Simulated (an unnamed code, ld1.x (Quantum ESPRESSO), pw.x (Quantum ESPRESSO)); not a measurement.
What a changed setting does to a pw.x run (fcc Br)

Potential: norm-conserving Troullier–Martins (Kleinman–Bylander form), ld1.x (Quantum ESPRESSO) 7.5, LDA (PW92); core [Ar] 3d10, reference 4s2 4p3; waves: 4s (bound): rc 1.35 bohr; 4p (bound): rc 1.70 bohr; 4d channel at -0.1 Ry: rc 1.55 bohr; local part: all-electron potential smoothed inside 1.25 bohr (lloc = -2); core correction: Bessel-smoothed model core inside 1.35 bohr.

The reference run (k-mesh 13³, cutoffs 100/400 Ry, Fermi–Dirac 0.01 Ry, mixing_beta 0.4, conv_thr 1e-9, no spin) gives -0.68 GPa at 23.071 Å³/atom, where all-electron LAPW gives -0.01 GPa. This run, with its own iteration cap, changes tot_charge to -2, a wrong or extreme entry chosen on purpose.

```
&control
  calculation='scf', prefix='x', pseudo_dir='./', outdir='./tmp', tstress=.true., disk_io='none'
/
&system
  ibrav=0, nat=1, ntyp=1, ecutwfc=100, ecutrho=400, nbnd=11,
  occupations='smearing', smearing='fd', degauss=0.01, tot_charge=-2
/
&electrons
  conv_thr=1e-09, mixing_beta=0.4, electron_maxstep=70
/
ATOMIC_SPECIES
Br 1.0 Br.UPF
CELL_PARAMETERS angstrom
  0.00000000 2.25949894 2.25949894
  2.25949894 0.00000000 2.25949894
  2.25949894 2.25949894 0.00000000
ATOMIC_POSITIONS crystal
Br 0.0000 0.0000 0.0000
K_POINTS automatic
13 13 13 0 0 0
```

```bash
pw.x < Br.scf.in > Br.scf.out
```

Question: How does the run end?

Answer: It converges in 7 iterations; the free energy moves by +18.79 eV/atom and the pressure by +196.61 GPa. The cell is charged against a uniform background, so energy and pressure depend on the zero of the potential and are not those of the crystal.

```
Message from routine setup:
     using ibrav=0 with symmetry is DISCOURAGED, use correct ibrav instead
     lattice parameter (alat)  =       6.0385  a.u.
     unit-cell volume          =     155.6908 (a.u.)^3
     number of electrons       =         9.00
     number of Kohn-Sham states=           11
     kinetic-energy cutoff     =     100.0000  Ry
     charge density cutoff     =     400.0000  Ry
     scf convergence threshold =      1.0E-09
     Exchange-correlation= PW
     number of k points=    84  Fermi-Dirac smearing, width (Ry)=  0.0100
     iteration #  1     ecut=   100.00 Ry     beta= 0.40
     total energy              =     -34.14619471 Ry
     estimated scf accuracy    <       2.21995390 Ry
     iteration #  2     ecut=   100.00 Ry     beta= 0.40
     total energy              =     -34.15100099 Ry
     estimated scf accuracy    <       0.25226504 Ry
     iteration #  3     ecut=   100.00 Ry     beta= 0.40
     total energy              =     -34.20358921 Ry
     estimated scf accuracy    <       0.00031265 Ry
     iteration #  4     ecut=   100.00 Ry     beta= 0.40
     total energy              =     -34.20374118 Ry
     estimated scf accuracy    <       0.00001382 Ry
     iteration #  5     ecut=   100.00 Ry     beta= 0.40
     total energy              =     -34.20374358 Ry
     estimated scf accuracy    <       0.00000364 Ry
     iteration #  6     ecut=   100.00 Ry     beta= 0.40
     total energy              =     -34.20374409 Ry
     estimated scf accuracy    <       0.00000005 Ry
     iteration #  7     ecut=   100.00 Ry     beta= 0.40
     the Fermi energy is    13.2136 ev
!    total energy              =     -34.20374410 Ry
     estimated scf accuracy    <          6.1E-10 Ry
     smearing contrib. (-TS)   =      -0.00404901 Ry
     The total energy is F=E-TS. E is the sum of the following terms:
     one-electron contribution =       6.00726908 Ry
     hartree contribution      =       2.35639343 Ry
     xc contribution           =     -16.25575027 Ry
     ewald contribution        =     -26.30760732 Ry
     convergence has been achieved in   7 iterations
          total   stress  (Ry/bohr**3)                   (kbar)     P=     1959.28
     Message from routine punch:
     Nothing written, as per user request (disk_io='none')
```

The run took about 28 s on one core of a shared host (Neoverse-V1, 32 threads, 247 GiB, load 31).
